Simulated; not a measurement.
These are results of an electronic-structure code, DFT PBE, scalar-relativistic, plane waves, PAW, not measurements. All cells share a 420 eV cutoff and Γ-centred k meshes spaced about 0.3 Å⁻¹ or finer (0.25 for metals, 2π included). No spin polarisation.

These are static total energies at zero pressure.

Two forms of Zr6GeRu were relaxed alike.

A. Space group Fm-3m (No. 225), cubic, a = 8.669 Å. Around Zr lie 2 Ge at 3.06 Å, 2 Ru at 3.06 Å and 8 Zr at 3.06 Å; Ge is surrounded by 12 Zr at 3.06 Å; Ru has 12 Zr at 3.06 Å.

B. Space group Pm-3 (No. 200), cubic, a = 5.445 Å. Around Zr lie 2 Zr at 2.68–2.77 Å, 2 Ru at 3.03 Å, 2 Ge at 3.05 Å and 8 Zr at 3.33 Å; Ge has 12 Zr at 3.05 Å; around Ru lie 12 Zr at 3.03 Å.

**Question.** Which is lower in energy, and by how much?

**Answer.** B is lower, by 52 meV/atom. A has space group Fm-3m (No. 225), 20.4 Å³/atom and no gap on its mesh; B has space group Pm-3 (No. 200), 20.2 Å³/atom and no gap. Both come from trial cells of a structure search, whose lowest cell (P4/mmm, 20.5 Å³/atom) lies 29 meV/atom below the lower of the two.

Trial moments fell under 0.15 μB along the way in Fm-3m and Pm-3; another start might hold them. With atoms moved at random, B (by 17 meV/atom) fell into a lower structure. A had no clear such test and can be a saddle point. Some types were kept out of the candidates beforehand, so the set may lack a known form.

Wall time of the runs with 8 atoms in the input, where recorded: PBE single point (2 runs), 24 to 37 s each; PBE cell relaxation (3 runs), 47 s to 3.7 min each. They ran on one thread of Intel Xeon at 2.7 GHz. Launch command: `dft run input.yaml --threads 1 --pin off --max-ram 2560MiB --backend cpu --events-out ev --progress --plain --runs-dir out`. This isn't a like-for-like benchmark. The hosts were shared, and the program was a development build.
